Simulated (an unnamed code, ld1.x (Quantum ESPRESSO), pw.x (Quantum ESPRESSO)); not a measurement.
## tungsten (W): does the PAW potential hold in the solid?

ld1.x (Quantum ESPRESSO) 7.5 input, shortened:

```
&input
   title='W', zed=74., rel=1, dft='PBE', iswitch=3,
   config='[Xe] 4f14 5d4 6s1.5 6p0.5'
 /
 &inputp
   pseudotype=3, lpaw=.true., tm=.true., lloc=-1, rcloc=2.45,
   nlcc=.true., new_core_ps=.true.,
   which_augfun='PSQ', rmatch_augfun=1.75
 /
6
5S  1  0   2.00   0.00  1.90  2.15  0.0
6S  2  0   1.50   0.00  1.90  2.15  0.0
5P  2  1   6.00   0.00  2.10  2.40  0.0
6P  3  1   0.50   0.00  2.10  2.40  0.0
5D  3  2   4.00   0.00  2.40  2.60  0.0
5D  3  2   0.00   1.10  2.40  2.60  0.0
 &test
   configts(1)='5s2 5p6 5d4 6s1.5 6p0.5'
 /
```

Crystal test: bcc W in pw.x 7.5, no spin, 14³ k-points, Fermi–Dirac smearing 0.01 Ry, cutoffs 45/360 Ry. The lattice is a test structure that the element need not adopt, and mesh and smearing are coarse.

pw.x input:

```
&control
  calculation='scf', prefix='x', pseudo_dir='./', outdir='./tmp', tstress=.true., disk_io='low'
/
&system
  ibrav=0, nat=1, ntyp=1, ecutwfc=45, ecutrho=360, nbnd=15,
  occupations='smearing', smearing='fd', degauss=0.01
/
&electrons
  conv_thr=1e-09, mixing_beta=0.4, electron_maxstep=70
/
ATOMIC_SPECIES
W 1.0 W.UPF
CELL_PARAMETERS angstrom
  -1.59168867 1.59168867 1.59168867
  1.59168867 -1.59168867 1.59168867
  1.59168867 1.59168867 -1.59168867
ATOMIC_POSITIONS crystal
W 0.0000 0.0000 0.0000
K_POINTS automatic
14 14 14 0 0 0
```

```bash
pw.x < W.scf.in > W.scf.out
```

Question: How does the run end?

Answer: Failed: no self-consistency to 1e-9 Ry within 70 iterations. Atomic configuration tests: test run stopped at test 4 of 7 (negative rho). The log shows:

```
     number of electrons       =        14.00
     number of Kohn-Sham states=           15
     kinetic-energy cutoff     =      45.0000  Ry
     charge density cutoff     =     360.0000  Ry
     scf convergence threshold =      1.0E-09
     Exchange-correlation= SLA  PW   PBX  PBC
     number of k points=   104  Fermi-Dirac smearing, width (Ry)=  0.0100
     iteration #  1     ecut=    45.00 Ry     beta= 0.40
     negative rho (up, down):  7.050E-01 0.000E+00
     total energy              =    -760.25309507 Ry
     estimated scf accuracy    <      12.20678215 Ry
     iteration #  2     ecut=    45.00 Ry     beta= 0.40
     negative rho (up, down):  2.894E+00 0.000E+00
     total energy              =    -762.87356479 Ry
     estimated scf accuracy    <       5.09519986 Ry
     iteration #  3     ecut=    45.00 Ry     beta= 0.40
     negative rho (up, down):  7.949E-01 0.000E+00
     total energy              =    -760.93329834 Ry
     estimated scf accuracy    <    4767.80261194 Ry
     iteration #  4     ecut=    45.00 Ry     beta= 0.40
     negative rho (up, down):  8.230E-01 0.000E+00
     total energy              =    -774.69274463 Ry
     estimated scf accuracy    <    4258.86352480 Ry
     [... 62 iterations left out ...]
     iteration # 67     ecut=    45.00 Ry     beta= 0.40
     total energy              =    -760.13571965 Ry
     estimated scf accuracy    <       0.57520858 Ry
     iteration # 68     ecut=    45.00 Ry     beta= 0.40
     negative rho (up, down):  1.349E-02 0.000E+00
     total energy              =    -760.17843210 Ry
     estimated scf accuracy    <       1.12312928 Ry
     iteration # 69     ecut=    45.00 Ry     beta= 0.40
     negative rho (up, down):  2.378E-02 0.000E+00
     total energy              =    -760.19722480 Ry
     estimated scf accuracy    <       0.92306970 Ry
     iteration # 70     ecut=    45.00 Ry     beta= 0.40
     total energy              =    -760.06387980 Ry
     estimated scf accuracy    <       0.72313970 Ry
     convergence NOT achieved after  70 iterations: stopping
```
